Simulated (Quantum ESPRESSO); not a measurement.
Crystal: AlCl.

```
CELL_PARAMETERS angstrom
3.97988 0.00000 0.00000
-1.98994 3.44668 0.00000
0.00000 0.00000 6.52858
ATOMIC_POSITIONS crystal
Al 0.33333 0.66667 0.00000
Al 0.66667 0.33333 0.50000
Cl 0.33333 0.66667 0.38500
Cl 0.66667 0.33333 0.88500
```

The cell was built by a generator and needn't be a form met in nature.

Base run:

| Item | Value |
| --- | --- |
| Program | Quantum ESPRESSO 7.5 |
| Functional | PBEsol |
| Potentials or basis | PseudoDojo 0.4.1 SR PBEsol standard |
| Cutoff | 789 eV |
| Density cutoff | 3157 eV |
| k mesh | 10 × 10 × 6, shifted |
| Occupations | fermi-dirac, width 0.05 eV |
| Spin | no spin polarisation |

Its results: pressure 15.7 GPa; largest force 0.235 eV/Å.

**Question.** The run is repeated on the same cell with these changes: k mesh from 10 × 10 × 6, shifted to 2 × 2 × 2, shifted. What comes out?

**Answer.** Pressure 8.6 GPa; largest force 0.256 eV/Å.

Caveats: some runs use coarse meshes; the cell is more than 3 GPa from zero pressure, which shifts response properties.

Of two timed runs behind this (inputs of 4 atoms), the shorter took 34 s of wall time and the longer 10 min, on one thread of Intel Xeon Platinum 8259CL (Skylake/Cascade Lake). The hosts were shared with other jobs.
